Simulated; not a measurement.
Method: DFT PBE, scalar-relativistic, plane waves, PAW. All cells share a 420 eV cutoff and Γ-centred k meshes spaced about 0.3 Å⁻¹ or finer (0.25 for metals, 2π included). Collinear spin in cells that started with moments and kept them past the coarse steps, no spin elsewhere.

All energies are static (0 K, no zero-point motion). All come from trial cells, and lower structures may exist.

Question: Which of these relaxed structures of MnC6 is the lowest in energy?
1.

```xyz
14
Lattice="4.3475 0.0000 0.0000 -2.1738 3.7651 0.0000 0.0000 0.0000 7.9061" Properties=species:S:1:pos:R:3 pbc="T T T"
Mn    0.0000    2.5101    0.0000
Mn    2.1738    1.2550    0.0000
C     2.9002    0.0000    1.9267
C     1.4501    2.5116    1.9267
C    -1.4501    2.5116    1.9267
C     1.4474    0.0000    1.9267
C     0.7237    1.2535    1.9267
C    -0.7237    1.2535    1.9267
C     2.9002    0.0000    5.9794
C     1.4501    2.5116    5.9794
C    -1.4501    2.5116    5.9794
C     1.4474    0.0000    5.9794
C     0.7237    1.2535    5.9794
C    -0.7237    1.2535    5.9794
```

2.

```xyz
7
Lattice="4.3522 0.0000 0.0000 -2.1761 3.7691 0.0000 0.0000 0.0000 3.6295" Properties=species:S:1:pos:R:3 pbc="T T T"
Mn    0.0000    0.0000    0.0000
C     2.8972    0.0000    1.8148
C     1.4486    2.5091    1.8148
C    -1.4486    2.5091    1.8148
C     0.7275    1.2600    1.8148
C    -0.7275    1.2600    1.8148
C     1.4550    0.0000    1.8148
```

Answer: 1. It has space group P6/mmm (No. 191); the next, 2, with space group P6/mmm (No. 191), lies 36 meV/atom higher. Largest moments: 1 3.0 μB, 2 3.0 μB. Counting C atoms around Mn (those within 1.25 times the shortest such distance or 1.15 times the sum of covalent radii, 1.27 where that leaves under three), the lowest and the next both have Mn 12. The lowest and the next both hold C–C nets. Even the lowest lies +0.36 eV/atom against the elements.

No dispersion correction is applied, so the spacing and binding between layers, chains or molecules are poorly described (P6/mmm at 9.2 Å³/atom), and this can change margins and order among such cells. Another magnetic order may lie lower. Cells relaxed within their symmetry can be saddle points. Some structure types and database cells were kept out of the candidates from the start, so a known form may be missing.

Timing: 4 of the runs behind this (PBE cell relaxation; inputs of 7 to 14 atoms) needed 24 s to 11 min of wall time each, on one thread of Intel Xeon Platinum 8375C (Ice Lake). Launch command: `dft run input.yaml --threads 1 --pin off --max-ram 2560MiB --backend cpu --events-out ev --progress --plain --runs-dir out`. The hosts were shared, so the times are rough. The program was a development build.
